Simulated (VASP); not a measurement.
The system is YAlRh.

```
Y Al Rh
1.0
     6.85350    0.00000    0.00000
     0.00000    4.17860    0.00000
     0.00000    0.00000    7.92860
Y Al Rh
4 4 4
Direct
  0.53743 0.25000 0.82039
  0.46257 0.75000 0.17961
  0.96257 0.75000 0.32039
  0.03743 0.25000 0.67961
  0.63465 0.25000 0.44018
  0.36535 0.75000 0.55982
  0.86535 0.75000 0.94018
  0.13465 0.25000 0.05982
  0.76373 0.25000 0.12120
  0.23627 0.75000 0.87880
  0.73627 0.75000 0.62120
  0.26373 0.25000 0.37880
```

The cell was built by a generator and needn't be a form met in nature.

```yaml
Program: VASP 6.6.1
Task: relaxation of cell and atoms
Functional: PBE
Dispersion: D3(BJ)
Potentials_or_basis: VASP PAW PBE potentials, release 64 (Y_sv, Al, Rh_pv)
Cutoff: 600 eV
k_mesh: 6 × 10 × 6
Occupations: methfessel-paxton, width 0.1 eV
Spin: no spin polarisation
```

At the start: pressure -1.8 GPa; volume 18.92 Å³/atom.

Where does the relaxation end?

Over 12 steps the energy falls by 2.5 meV/atom and the volume is 18.63 Å³/atom (-1.5 %); space group Pnma (No. 62, to 0.05 Å).

Step by step:
```
step  energy change (eV)  largest force (eV/Å)  pressure (GPa)  volume (Å³)
   1              0.0000                0.0861           -1.76       227.06
   2             -0.0043                0.0904            1.79       220.29
   3             -0.0211                0.0838            0.06       223.44
   4             -0.0231                0.0658            0.06       223.47
   5             -0.0260                0.0552            0.01       223.54
   6             -0.0280                0.0412           -0.04       223.61
   7             -0.0290                0.0306           -0.11       223.71
   8             -0.0295                0.0191            0.22       223.05
   9             -0.0296                0.0209            0.16       223.22
  10             -0.0301                0.0124            0.03       223.45
  11             -0.0301                0.0130            0.02       223.48
  12             -0.0301                0.0086           -0.03       223.56
```

Final structure:
```xyz
12
Lattice="6.7895 0.0000 0.0000 0.0000 4.1848 0.0000 0.0000 0.0000 7.8684" Properties=species:S:1:pos:R:3 pbc="T T T"
Y     3.6257    1.0462    6.4441
Y     3.1638    3.1386    1.4244
Y     6.5585    3.1386    2.5099
Y     0.2309    1.0462    5.3586
Al    4.3384    1.0462    3.4539
Al    2.4510    3.1386    4.4145
Al    5.8458    3.1386    7.3881
Al    0.9437    1.0462    0.4803
Rh    5.2017    1.0462    0.9353
Rh    1.5878    3.1386    6.9331
Rh    4.9825    3.1386    4.8696
Rh    1.8070    1.0462    2.9989
```

Caveat: pairwise dispersion overbinds metals, which lowers pressure and volume.

Time and hardware: the PBE+D3(BJ) cell relaxation behind this (12 atoms in its input) took 41 min (wall time) on 4 MPI ranks of AMD EPYC 9R45 (Zen 5). The command was `mpirun -np 4 vasp_std > vasp.out`. The host was shared, so the time is rough.
